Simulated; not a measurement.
SnO, h-MgO type at its r2SCAN geometry, in a plane-wave code. One r2SCAN run serves as the base. The settings are then varied one at a time, some on purpose to values that make no sense. Doubtful ones may also carry a cap on iterations. All numbers are computed, and spin polarisation is off unless an edit sets a moment.

Base input:
```yaml
crystal:
  lattice:
    - [4.125499313, 0.0, 0.0]
    - [-2.0627496565, 3.5727872084, 0.0]
    - [0.0, 0.0, 5.1854029691]
  atoms:
    - { symbol: Sn, position: [0.3333333333, 0.6666666667, 0.25] }
    - { symbol: Sn, position: [0.6666666667, 0.3333333333, 0.75] }
    - { symbol: O, position: [0.6666666667, 0.3333333333, 0.25] }
    - { symbol: O, position: [0.3333333333, 0.6666666667, 0.75] }
kpoints:
  mp_grid: { grid: [6, 6, 4] }
hamiltonian:
  xc: r2scan
scf:
  occupations: { method: fixed }
  n_extra_bands: 5
output:
  forces: true
  stress: true
  eigenvalues: true
  write_density: true
  write_potential: true
  elf: true
  volumetric_format: npy
```

Base results:
```
Basis set: ecut = 500 eV, 1933 PW (Γ)
Symmetry: 24 space group operations
Space group: P63/mmc (ITA 194)
k-points: 21 of 144
SCF converged after 8 iterations
Free energy (F): -13212.137809 eV
Fermi energy:    9.210878 eV
--- Stress (GPa, compression-positive) ---
        0.002946       0.000000       0.000000
        0.000000       0.002946       0.000000
        0.000000       0.000000       0.019863
  P = ⅓ Tr σ = 0.0086 GPa (0.086 kbar)
```
The gap over this mesh is 0.576 eV.

Command: `dft run input.yaml --threads 4 --pin off --max-ram 3686MiB --backend cpu --events-out ev --progress --plain --runs-dir out`.

Task: What happens with this change?
```yaml
kpoints:
  mp_grid: { grid: [2, 4, 6] }
```

Result: The free energy moves by -39 meV an atom, the mean stress by -0.43 GPa and the gap on the mesh by +0.685 eV (to 1.261). The mesh breaks the crystal's symmetry, so the stress, and any force that symmetry no longer fixes, lose it too. The gap changes mostly because other points are sampled; a mesh that misses a band edge overestimates it. The mesh is too coarse.
Lines that differ from the base's log, and the results:
```
Warning: crystal.symmetry: narrowed to the stabiliser of the k-point mesh — unitary ops 24 → 8 […]
Symmetry: 8 space group operations
k-points: 20 of 48
SCF converged after 8 iterations
Free energy (F): -13212.295055 eV
Fermi energy:    8.597266 eV
--- Forces (eV/Å), atoms counted from 1 ---
  atom   1  Sn      0.00000    -0.15882      0.00000
  atom   2  Sn      0.00000      0.15882      0.00000
  atom   3  O       0.00000      0.15142      0.00000
  atom   4  O       0.00000    -0.15142      0.00000
--- Stress (GPa, compression-positive) ---
       -0.936999       0.000000       0.000000
        0.000000      -0.424446       0.000000
        0.000000       0.000000       0.111403
  P = ⅓ Tr σ = -0.4167 GPa (-4.167 kbar)
```

One of the further runs printed
```
SCF converged after 8 iterations
Free energy (F): -13215.183768 eV
Fermi energy:    5.676899 eV
--- Stress (GPa, compression-positive) ---
        4.489309       0.000000       0.000000
        0.000000       4.489309       0.000000
        0.000000       0.000000     -20.095273
  P = ⅓ Tr σ = -3.7056 GPa (-37.056 kbar)
--- Band table (eV) ---
  k-point 0: bands = […, 4.5605, 4.5605, 4.6194, 5.4819, 5.4819, 5.6769, 12.6026, 12.6026, 12.7063, 13.5856, …]
```

Task: Which setting had been changed?
A. accuracy: high
B. accuracy: low
C. kpoints.mp_grid.shift: [0.5, 0.5, 0.5]
D. kpoints.mp_grid.grid: [1, 1, 1]

Result: D. The free energy moves by -761 meV an atom, the mean stress by -3.71 GPa (single components by up to 20.1) and the gap on the mesh by +6.350 eV (to 6.926). The gap changes mostly because other points are sampled; a mesh that misses a band edge overestimates it. The mesh is too coarse.

Task: What happens with this change?
```yaml
scf:
  occupations: { method: methfessel_paxton, width: 0.05 }
```

Result: Energy, stress and gap stay within 1 meV an atom, 0.1 GPa and 0.005 eV of the base. The width is small against the gap, so it doesn't matter.

Task: Predict the outcome of this edit.
```yaml
basis:
  ecutwfc: 350
```

Result: 1119 plane waves in place of 1933. The free energy moves by +41 meV an atom, the mean stress by +0.15 GPa and the gap on the mesh by -0.005 eV (to 0.571). The basis is too small: these are errors of the cutoff.
```
Warning: basis.ecutwfc = 350 eV is below the records' recommended 500 eV, and the density's cutoff is lower with it unless basis.ecutrho_ratio is high enough to keep the records' density cutoff: compare with a run at a higher cutoff
Basis set: ecut = 350 eV, 1119 PW (Γ)
SCF converged after 8 iterations
Free energy (F): -13211.972245 eV
Fermi energy:    9.213267 eV
--- Stress (GPa, compression-positive) ---
        0.161459       0.000000       0.000000
        0.000000       0.161459       0.000000
        0.000000       0.000000       0.138335
  P = ⅓ Tr σ = 0.1538 GPa (1.538 kbar)
--- Band table (eV; the first three rows and the last of 21) ---
  k-point 0: bands = […, 4.2041, 4.2041, 4.5905, 5.0550, 5.0550, 5.3185, 12.4633, 12.5306, 12.5306, 13.4220, …]
  k-point 1: bands = […, 4.3404, 4.3404, 4.9485, 4.9485, 5.7343, 6.0889, 11.9470, 12.4785, 12.4785, 13.1000, …]
  k-point 2: bands = […, 4.6614, 4.6614, 4.6614, 4.6614, 6.9152, 6.9152, 11.9870, 11.9870, 12.6178, 12.6178, …]
  k-point 20: bands = […, 3.3135, 3.3135, 5.4169, 5.4169, 9.2133, 9.2133, 9.7846, 9.7846, 11.6361, 11.6361, …]
```

Spin-orbit coupling is left out, which matters wherever the heavy atoms make up the band edges.

Timing: 5 timed runs behind this (inputs of 4 atoms) needed 2.2 to 4.4 s of wall time each (median 3.7 s), on 4 threads (processor not recorded). Of these: r2SCAN single point, 4.4 s. The program was a development build.
